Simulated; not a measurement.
Computed with an electronic-structure code, DFT PBE, scalar-relativistic, plane waves, PAW, and for the lanthanide a 4f-in-core norm-conserving potential. All cells share a 690 eV cutoff and Γ-centred k meshes spaced about 0.3 Å⁻¹ or finer (0.25 for metals, 2π included). No spin polarisation.

All energies are static (0 K, no zero-point motion).

Two forms of Ho3Ge2F were relaxed alike.

1.

```yaml
crystal:
  lattice:
    - [2.15638, 1.24499, 10.29951]
    - [-2.15638, 1.24499, 10.29951]
    - [0.00000, -2.48998, 10.29951]
  atoms:
    - { symbol: Ho, position: [0.50000, 0.50000, 0.50000] }
    - { symbol: Ho, position: [0.06989, 0.06989, 0.06989] }
    - { symbol: Ho, position: [0.93011, 0.93011, 0.93011] }
    - { symbol: Ge, position: [0.22131, 0.22131, 0.22131] }
    - { symbol: Ge, position: [0.77870, 0.77870, 0.77870] }
    - { symbol: F, position: [0.00000, 0.00000, 0.00000] }
```

2.

```yaml
crystal:
  lattice:
    - [3.95460, 0.00000, 0.00000]
    - [0.00000, 3.95460, 0.00000]
    - [0.00000, 0.00000, 8.74695]
  atoms:
    - { symbol: Ho, position: [0.00000, 0.00000, 0.63200] }
    - { symbol: Ho, position: [0.00000, 0.00000, 0.28280] }
    - { symbol: Ho, position: [0.50000, 0.50000, 0.94068] }
    - { symbol: Ge, position: [0.00000, 0.00000, 0.95159] }
    - { symbol: Ge, position: [0.50000, 0.50000, 0.50742] }
    - { symbol: F, position: [0.50000, 0.50000, 0.18552] }
```

**Question.** Which form is favoured at zero pressure, and by what margin per atom?

**Answer.** Cell 1 is lower, by 240 meV/atom. Cell 1 has space group R-3m (No. 166), 27.7 Å³/atom and a gap of 0.17 eV on its mesh; cell 2 has space group P4mm (No. 99), 22.8 Å³/atom and no gap. Counting Ge or Ho atoms around F (for each partner element, those within 1.25 times its shortest distance or 1.15 times the sum of covalent radii, where it is the nearest in units of that sum or under 1.3), cell 1 has F 2 and cell 2 has F 1. The lower one is the more open, so pressure narrows the difference. Both come from trial cells of a structure search.

Kohn–Sham gaps at this level usually fall short of measured ones. The zero gap of P4mm may come from the functional, which often closes small gaps, or the cell may be a true semimetal. Small gaps are read on the mesh alone, and bands can cross between its points. Cells relaxed within their symmetry can be saddle points.

The lanthanide is trivalent by construction, without f bands, f moments or other valences.

Run times: of two of the runs behind this (PBE cell relaxation; inputs of 6 atoms), the shorter took 5.7 min of wall time and the longer 17 min, on one thread of Arm Neoverse V2. Launch command: `dft run input.yaml --threads 1 --pin off --max-ram 2816MiB --backend cpu --events-out ev --progress --plain --runs-dir out`. The hosts were shared with other jobs. The program was a development build.
